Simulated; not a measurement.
These are results of an electronic-structure code, DFT PBE, scalar-relativistic, plane waves, PAW, not measurements. Settings: cutoff 420 eV, Γ-centred meshes spaced at most about 0.3 Å⁻¹, and about 0.25 Å⁻¹ or finer for metals (2π included), Gaussian smearing. Spin is collinear in cells that carry moments; the others ran without spin or lost their moments.

These are static total energies at zero pressure.

Compare these two cells of Co2W3, each relaxed at this level.

A. (no moments)

Space group I4/mmm (No. 139). a = 2.673 Å, b = 2.673 Å, c = 19.284 Å, α = 90.00°, β = 90.00°, γ = 90.00°
```
atom  site  symmetry       x       y       z
  Co    4e       4mm  0.5000  0.5000  0.4044
   W    4e       4mm  0.0000  0.0000  0.3094
   W    2b     4/mmm  0.5000  0.5000  0.0000
```

B. (parallel moments up to 1.3 μB)

Space group Fmmm (No. 69). a = 3.300 Å, b = 4.215 Å, c = 20.309 Å, α = 90.00°, β = 90.00°, γ = 90.00°
```csv
atom,site,symmetry,x,y,z
Co,8i,mm2,0.5000,0.0000,0.2088
W,8i,mm2,0.5000,0.0000,0.3873
W,4b,mmm,0.5000,0.0000,0.0000
```

Question: Which is lower in energy, and by how much?

Answer: A is lower, by 83 meV/atom. A has Co and W ordered on fcc sites, space group I4/mmm (No. 139), 13.8 Å³/atom and no gap on its mesh; B has space group Fmmm (No. 69), 14.1 Å³/atom and no gap. Counting all near atoms (those within 1.25 times the shortest distance at each site; a plus sign parts nearer from farther groups; a slash parts the counts of unlike sites), A has Co 12, W 12/8+4 and B has Co 12, W 12/8+6. Their magnetic states differ too. Even the lower one lies +0.07 eV/atom against the reference forms of the elements (uncorrected), so neither is stable at this level. In A, Co has 8 W at 2.63–2.64 Å and 4 Co at 2.67 Å; W on a site of symmetry 4mm has 4 Co at 2.63 Å, 4 W at 2.67 Å and 4 W at 2.97 Å; around W on a site of symmetry 4/mmm lie 8 Co at 2.64 Å and 4 W at 2.67 Å. In B, around Co lie 2 Co at 2.35 Å, 2 W at 2.56 Å, 6 Co at 2.68–2.69 Å and 2 W at 2.87 Å; W on a site of symmetry mm2 has 2 Co at 2.56 Å, 6 W at 2.68–2.82 Å, 2 Co at 2.87 Å, 2 W at 3.11 Å and 2 W at 3.30 Å; around W on a site of symmetry mmm lie 8 W at 2.68–2.82 Å, 4 W at 3.11 Å and 2 W at 3.30 Å. Both come from invented guesses. Shaken at random and relaxed again, A came back.

These runs have no spin–orbit coupling, which can matter for W. Another magnetic order may lie lower. Cells without such a test can be saddle points.
